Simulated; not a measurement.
# YbTl3 (AuCu3 type): zero-pressure volume and bulk modulus with r²SCAN + D3(BJ)-ATM

An exercise on one series of results from a longer session: the logs are not shown, and one member is left open.

Computed with an electronic-structure code (DFT r²SCAN + D3(BJ)-ATM, scalar-relativistic, plane waves, PAW, unless a step's input says otherwise).

## The starting structure

It takes space group Pm-3m (No. 221, cubic). Conventional cell: a = 4.613 Å, b = 4.613 Å, c = 4.613 Å, α = 90.00°, β = 90.00°, γ = 90.00°. Around Yb (site symmetry m-3m) lie 12 Tl at 3.26 Å. Around Tl (site symmetry 4/mmm) lie 4 Yb at 3.26 Å and 8 Tl at 3.26 Å.

Coordinates:

```xyz
4
Lattice="4.6130 0.0000 0.0000 0.0000 4.6130 0.0000 0.0000 0.0000 4.6130" Properties=species:S:1:pos:R:3 pbc="T T T"
Yb    0.0000    0.0000    0.0000
Tl    0.0000    2.3065    2.3065
Tl    2.3065    2.3065    0.0000
Tl    2.3065    0.0000    2.3065
```

An earlier run on this cell at PBE gave 7.27 GPa at 24.541 Å³/atom (6×6×6 mesh), metallic. The cell is compressed at this level.

The first run:

input.yaml reads:

```yaml
crystal:
  lattice:
    - [4.6130004011, 0.0, 0.0]
    - [0.0, 4.6130004011, 0.0]
    - [0.0, 0.0, 4.6130004011]
  atoms:
    - { symbol: Yb, position: [0.0, 0.0, 0.0] }
    - { symbol: Tl, position: [0.0, 0.5, 0.5] }
    - { symbol: Tl, position: [0.5, 0.5, 0.0] }
    - { symbol: Tl, position: [0.5, 0.0, 0.5] }
basis:
  ecutwfc: 500
  ecutrho_ratio: 4
kpoints:
  mp_grid: { grid: [6, 6, 6] }
hamiltonian:
  xc: r2scan
  dispersion: d3bjatm
scf:
  occupations: { method: gaussian, width: 0.05 }
output:
  forces: true
  stress: true
  eigenvalues: true
```

On the command line:

```
$ dft run input.yaml --threads 4 --pin off --max-ram 6144MiB --backend cpu --events-out ev --progress --plain --runs-dir out
```

Among the steps run: At the given cell; Stepping to 25.258 Å³/atom; Stepping to 26.539 Å³/atom; Volume × 0.98 of the new zero; Volume × 1.02 of the new zero; Volume × 0.96 of the new zero; Volume × 1.04 of the new zero.

One table of the session follows, with a row left open; its other results are not shown here.

```
volume (Å³/atom)  energy (meV/atom)  pressure (GPa)
          25.477               6.67            2.09
          26.008                  ?               ?
          26.539               0.00            0.02
          27.070               1.45           -0.84
          27.600               5.61           -1.60
```

Estimate the missing values for volume (Å³/atom) = 26.008.

Worked estimate for «energy (meV/atom)». A straight line through the neighbours (25.477, 6.67) and (26.539, 0.00) gives 6.67 + (0.00 − 6.67) × (26.008 − 25.477) / (26.539 − 25.477) = 3.34; a parabola fitted to 3 rows on both sides gives 1.74.

As computed: energy (meV/atom): 1.61; pressure (GPa): 0.99. In «energy (meV/atom)» the line misses by +1.73 and the parabola by +0.13.

volume (Å³/atom), energy (meV/atom) and a bar:
```
    25.48        6.7 ##############################
    26.01        1.6 #######
    26.54        0.0 
    27.07        1.5 #######
    27.60        5.6 #########################
```

Caveats from the session: Spin–orbit coupling is left out, though the cell holds Tl; in elements this heavy it can shift levels and gaps by tenths of an eV.

Timing: 8 of the runs behind this (inputs of 4 atoms) took 1.4 to 4.7 s of wall time each (median 4.1 s), on 4 threads of Arm Neoverse V2. For example: PBE single point, 1.4 s. The hosts were shared, and the program was a development build.
